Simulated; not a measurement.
input.yaml

```yaml
crystal:
  lattice:
    - [14.0, 0.0, 0.0]
    - [0.0, 14.4, 0.0]
    - [0.0, 0.0, 14.8]
  atoms:
    - { symbol: P, position: [0.5, 0.5, 0.5], spin: 1.0 }
  symmetry: { detect: false, time_reversal: true }
hamiltonian:
  xc: pbesol
  pseudopotentials:
    kind: paw
    paw:
      P: "pseudopotentials/P.paw"
basis:
  ecutwfc: 420
  fft_grid_basis: typed
kpoints:
  mp_grid: { grid: [1, 1, 1], shift: [0, 0, 0] }
magnetization:
  spin_polarized: true
scf:
  occupations: { method: fermi_dirac, width: 0.01 }
output:
  write_density: true
  write_potential: true
  elf: true
  volumetric_format: npy
```

Terminal output

```
Warning: the record states the generating functional pbe (its physics header spells it `PBE`), which answers neither for hamiltonian.xc's functional nor for the pbesol family's — results may be inconsistent (PPs are generated against a specific XC)
Engine: dft, x86_64-unknown-linux-gnu
Pseudopotentials: kind: paw
Pseudopotential: P, paw, valence charge 5, recommended cutoff 420 eV (normal) 
Functional definition: PBEsol
  exchange = pbesol_x
  correlation = pbesol_c
Crystal: 1 atoms, lattice volume = 2983.680 Å³
Basis set: ecut = 420 eV, 58327 PW (Γ)
Bands: 7, of which v1, the nominal top of the filled ones, is band 3 counted from 1 (2 counted from 0)
Symmetry: 1 space group operations
k-points: 1
Non-local potential: P, projectors of the file, l = 0: 2, l = 1: 2, l = 2: 2
PAW form: soft (Blöchl's): semilocal exchange-correlation on the pseudo side does not see the compensation charge
PAW frozen core: P, regenerated for the run's functional, and the local potential with it (the file was generated under x = pbe(κ = 0.804, μ = 0.2195149727645171), c = pbe(β = 0.06672455060314922))
PAW one-centre angular grid: P, 110 points (default); XC on 64 Gauss nodes
Initial density: superposition of atomic densities (neutral atoms: chi_scale 0, normalization atom)
Starting moments: Σ|m| = 1 μB on 1 of 1 site
Initial wavefunctions: pseudopotential atomic-orbital guess
Functional: x = pbesol(κ = 0.804, μ = 0.12345679012345678), c = pbesol(β = 0.046)
iter 1 solved again at ethr=4.62e-5 eV; its pass at ethr=3.10e-3 eV (dr2=2.31e-3 eV) is discarded
SCF iter   1: F=—  HF=-735.297080 eV  |F-HF|=—  |Δ(HF+E_count)|=         —  Δρ=4.01e-3 (↑4.01e-3 ↓3.86e-3)  dr2=2.60e-3  dr2_m=4.24e-1  M=3.000 μB ∫|m|=3.000 μB  β_m=1.00  ethr=4.62e-5  ⟨swp⟩=5.5  Hψ=177  notcnv=0
spin=Collinear: Resta preconditioning applied to the charge; magnetization (m = ρ↑ − ρ↓) channel mixes plain (no charge-response kernel on spin).
SCF iter   2: F=—  HF=-736.154596 eV  |F-HF|=—  |Δ(HF+E_count)|=   8.58e-1  Δρ=3.08e-4 (↑3.08e-4 ↓6.39e-5)  dr2=9.74e-3  dr2_m=5.13e-4  M=3.000 μB ∫|m|=3.000 μB  β_m=1.00  ethr=4.62e-5  ⟨swp⟩=6.5  Hψ=55  notcnv=0
SCF iter   3: F=—  HF=-736.151756 eV  |F-HF|=—  |Δ(HF+E_count)|=   2.84e-3  Δρ=4.13e-4 (↑4.13e-4 ↓1.34e-4)  dr2=2.24e-2  dr2_m=5.69e-4  M=3.000 μB ∫|m|=3.000 μB  β_m=1.00  ethr=4.62e-5  ⟨swp⟩=3.5  Hψ=33  notcnv=0
SCF iter   4: F=—  HF=-736.139594 eV  |F-HF|=—  |Δ(HF+E_count)|=   1.22e-2  Δρ=7.16e-5 (↑7.16e-5 ↓5.35e-5)  dr2=1.24e-3  dr2_m=1.36e-5  M=3.000 μB ∫|m|=3.000 μB  β_m=1.00  ethr=4.62e-5  ⟨swp⟩=3.5  Hψ=42  notcnv=0  defer=2
SCF iter   5: F=—  HF=-736.139477 eV  |F-HF|=—  |Δ(HF+E_count)|=   1.17e-4  Δρ=1.73e-4 (↑1.73e-4 ↓5.32e-5)  dr2=3.34e-3  dr2_m=1.01e-4  M=3.000 μB ∫|m|=3.000 μB  β_m=1.00  ethr=2.47e-5  ⟨swp⟩=5.0  Hψ=36  notcnv=0  defer=2
SCF iter   6: F=—  HF=-736.137086 eV  |F-HF|=—  |Δ(HF+E_count)|=   2.39e-3  Δρ=6.26e-5 (↑6.26e-5 ↓1.22e-5)  dr2=2.73e-4  dr2_m=3.52e-5  M=3.000 μB ∫|m|=3.000 μB  β_m=0.30  ethr=2.47e-5  ⟨swp⟩=3.5  Hψ=30  notcnv=0  defer=2
Mixer restart at iter 6: flushing history
spin-set hold released at iteration 6 (site moments contracting): the magnetisation degrees of freedom join the quasi-Newton model from the next iteration; the mixer history was flushed
SCF iter   7: F=—  HF=-736.136626 eV  |F-HF|=—  |Δ(HF+E_count)|=   4.60e-4  Δρ=3.56e-5 (↑3.56e-5 ↓9.01e-6)  dr2=8.60e-5  dr2_m=1.23e-5  M=3.000 μB ∫|m|=3.000 μB  β_m=0.59  ethr=5.46e-6  ⟨swp⟩=3.0  Hψ=18  notcnv=0  defer=2
SCF iter   8: F=—  HF=-736.136228 eV  |F-HF|=—  |Δ(HF+E_count)|=   3.98e-4  Δρ=3.87e-6 (↑3.87e-6 ↓1.55e-6)  dr2=3.21e-7  dr2_m=1.54e-7  M=3.000 μB ∫|m|=3.000 μB  β_m=0.65  ethr=1.72e-6  ⟨swp⟩=2.0  Hψ=26  notcnv=0  defer=2
SCF iter   9: F=—  HF=-736.136227 eV  |F-HF|=—  |Δ(HF+E_count)|=   1.01e-6  Δρ=9.66e-7 (↑9.66e-7 ↓6.01e-7)  dr2=9.40e-9  dr2_m=1.46e-8  M=3.000 μB ∫|m|=3.000 μB  β_m=0.79  ethr=2.00e-9  ⟨swp⟩=11.5  Hψ=108  notcnv=0
SCF iter  10: F=-736.136227 eV  HF=-736.136227 eV  |F-HF|=5.94e-10  |Δ(HF+E_count)|=   2.38e-8  Δρ=1.99e-7 (↑1.99e-7 ↓9.58e-8)  dr2=3.98e-10  dr2_m=5.74e-10  M=3.000 μB ∫|m|=3.000 μB  ethr=1.88e-10  ⟨swp⟩=6.0  Hψ=59  notcnv=0
SCF 1 converged in 10 iterations: F = -736.136227 eV  dr2 = 3.98e-10
iteration 10: the least curvature of the free energy that was read at this close is 0.691 (0.980 in the run's own bands): not negative
WARN: The output density's exchange-correlation potential varies sharply where the density is thin. Do not read a vacuum level from v_tot or v_xc, or from such a field of the output density. On a cell that repeats whose density bears no net charge and no dipole along the vacuum's axis use v_es (v_loc + v_h of the components); under efield.dipole_correction with no amplitude use v_es + v_field, which holds any external_charges[].barrier, or the levels of the report's work_function block, which leave it out; under a non-zero efield.amplitude the vacuum is tilted and has no level; on a cell that repeats and bears such a dipole with no correction it is tilted too, and efield.dipole_correction with no amplitude gives each side of its ramp a level where efield: is served; in a cell that repeats whose density bears a net charge (total_charge, or a fill off its count) it is curved and has none; of a slab under crystal.periodic whose density bears no net charge use v_es, which has a level on each side, short of where the two are joined; of another it falls or rises all the way out and has none; of a slab beside external_charges read slab_vacuum_level instead, which it has where they leave it neutral. The grid or the basis barely resolves most such structure, and the values can differ between equally converged runs; as a rule a tighter scf.convergence.dr2_threshold does not remove it. Where the density itself ripples (under the LDA too) a higher basis.ecutwfc lessens it. The files hold the spikes' plane waves up to the density's cutoff. Files: v_tot_of_output_density and the like, and their columns of v_z.tsv (output.write_potential); v_xc_of_output_density and the like, and their columns of v_comp_z.tsv (output.write_potential_components). Measured: with its Gaussian average of σ = 0.25 Å subtracted twice, the exchange-correlation potential is over 0.1 eV at 2456 of the grid points where the equally averaged density (valence and model cores) is under 1e-3 e/Å³, and 2.13 eV at the most among them, at an averaged density of 4.3e-4 e/Å³. The input density's (outcome.potential() and, of a run that writes arrays, v_tot and v_xc) is over 0.1 eV, so measured, at 2439 points of its own thin density, 2.13 eV at the most. See output.write_potential in the manual, Limitations
SCF converged after 10 iterations
Magnetization: 3.0000 μB (4.0000 up, 1.0000 down)
Absolute magnetization: 3.0004 μB (∫|ρ↑−ρ↓|, with the PAW one-centre terms)
Spin contamination: 0.0004 ħ² per cell (⟨S²⟩ above its minimum at these occupations)
Per-site moments (μB) at R_I (Å): [(2.999993501992263, 5.775)]
Free energy (F): -736.136227 eV
Harris-Foulkes:  -736.136227 eV  (|F-HF|=5.94e-10)
Internal energy: -736.136227 eV  (E = F + TS)
E sigma→0 (E₀):  -736.136227 eV
Fermi energy:    -4.898197 eV
--- Per-component energies (eV) ---
  E_band       = -45.104306
  E_kinetic    = 65.770696
  E_local      = -297.340146  (includes V_loc(G=0)·N_el)
  E_nonlocal   = 34.532655
  E_hartree    = 107.688370
  E_xc         = -57.366130
  E_vxc        = -55.853956  (∫ρ·V_xc dr)
  E_paw        = -554.021127  (= ΣΔE_a)
  E_vpaw       = -7.590450  (= ΣTr[D̂ρ^β])
  E_aug_tail   = 0.000003  (compensation charges beyond the density's cutoff)
  E_ewald      = -35.446645
  E_core_change = 0.046096  (= ΣΔE_core)
  E_smearing   = -0.000000  (= −TS)
  E_closure    = 0.000000  (closes the sum)
  Σ components = -736.136227   (vs F -736.136227, Δ=0.00e0)
--- Band table (eV) ---
  k-point 0 ↑: bands = ["-14.6616", "-6.1625", "-6.1625", "-6.1625", "-0.4163", "0.3719", "0.4650"]
  k-point 0 ↓: bands = ["-11.9551", "-3.6339", "-3.6339", "-3.6338", "0.0030", "0.6710", "0.7345"]
```

Command:

```sh
dft run input.yaml --threads 4 --pin off --max-ram 8192MiB --backend cpu --events-out ev --progress --plain --runs-dir out
```

On 4 threads of AMD EPYC 7B13 (Zen 3) (shared host) this took about 13 s of wall time and 40 s of CPU time, with 1.4 GiB at the peak.
